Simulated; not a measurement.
Molecular dynamics on a 1×1×1 supercell (4 atoms) of SrCaTe₂ (ordering on rocksalt), relaxed with r2SCAN. Forces come from PBEsol in a PAW code: constant energy and volume (NVE), velocities drawn at 200 K, steps of 2 fs. Computed, non-magnetic; the trajectory is short and the cell small, so nothing here is a converged average. The structure comes from a prototype and may be hypothetical.

```yaml
crystal:
  lattice:
    - [2.3129611681, 1.335388753, 7.5589775308]
    - [-2.3129611681, 1.335388753, 7.5589775308]
    - [0.0, -2.6707775061, 7.5589775308]
  atoms:
    - { symbol: Sr, position: [1.0, 0.0, 0.0] }
    - { symbol: Ca, position: [0.5, 0.5, 0.5] }
    - { symbol: Te, position: [0.2457458712, 0.2457458712, 0.2457458712] }
    - { symbol: Te, position: [0.7542541288, 0.7542541288, 0.7542541288] }
kpoints:
  mp_grid: { grid: [4, 4, 4] }
hamiltonian:
  xc: pbesol
scf:
  occupations: { method: fermi_dirac, width: 0.02 }
md:
  ensemble: nve
  temperature: 200
  timestep: 2.0
  n_steps: 40
  initial_velocities: maxwell_boltzmann
  seed: 82
```

Run as `dft run input.yaml --threads 4 --pin off --max-ram 3686MiB --backend cpu --events-out ev --progress --plain --runs-dir out`.

Q: What wall time did it need on 4 threads of Arm Neoverse V1, with other jobs on the host, and how much host memory at the peak?

A: About 85 s, with a peak of 0.55 GiB.

```csv
step,t (fs),T (K),free energy F from step 0 (meV/atom),kinetic energy (meV/atom),largest force (eV/Å)
0,0,200,0.0,19.4,0.00
1,2,200,0.0,19.4,0.02
2,4,199,0.1,19.3,0.05
3,6,197,0.3,19.1,0.07
4,8,194,0.6,18.8,0.09
5,10,191,0.9,18.5,0.12
6,12,187,1.3,18.1,0.14
7,14,183,1.7,17.7,0.16
8,16,177,2.2,17.2,0.18
9,18,172,2.7,16.6,0.21
10,20,165,3.3,16.0,0.23
11,22,159,4.0,15.4,0.25
12,24,152,4.7,14.7,0.27
13,26,144,5.4,14.0,0.29
14,28,136,6.2,13.2,0.31
15,30,128,6.9,12.5,0.33
16,32,120,7.7,11.7,0.35
17,34,112,8.5,10.9,0.37
18,36,104,9.3,10.1,0.38
19,38,96,10.1,9.3,0.40
20,40,87,10.9,8.5,0.42
21,42,79,11.7,7.7,0.43
22,44,72,12.4,7.0,0.44
23,46,64,13.2,6.2,0.46
24,48,57,13.8,5.6,0.47
25,50,51,14.5,4.9,0.48
26,52,44,15.1,4.3,0.49
27,54,39,15.6,3.8,0.50
28,56,34,16.1,3.3,0.51
29,58,29,16.6,2.8,0.52
30,60,25,17.0,2.4,0.53
31,62,22,17.3,2.1,0.53
32,64,19,17.5,1.9,0.54
33,66,17,17.7,1.7,0.54
34,68,16,17.9,1.5,0.55
35,70,15,17.9,1.5,0.55
36,72,15,17.9,1.5,0.55
37,74,16,17.9,1.5,0.55
38,76,17,17.7,1.7,0.55
39,78,19,17.6,1.8,0.55
40,80,21,17.3,2.1,0.54
```

The temperature starts at 200 K, is lowest at step 35 (15 K, 70 fs) and ends at 21 K. The atoms start on their lattice sites with kinetic energy alone, so much of it first passes into potential energy. The conserved energy stays within 0.01 meV an atom. By the last step the atoms have moved 0.09 Å in the root mean square, the drift of the whole cell taken out, 0.12 Å at most.

Positions (Å) and forces (eV/Å) at step 40:
```
Sr   2.219   1.310   7.501     0.265   0.097   0.254
Ca   0.005  -0.067  11.317     0.059   0.235   0.042
Te   0.043   0.009   5.520    -0.231  -0.159   0.212
Te   0.019   0.029  17.204    -0.093  -0.173  -0.508
```
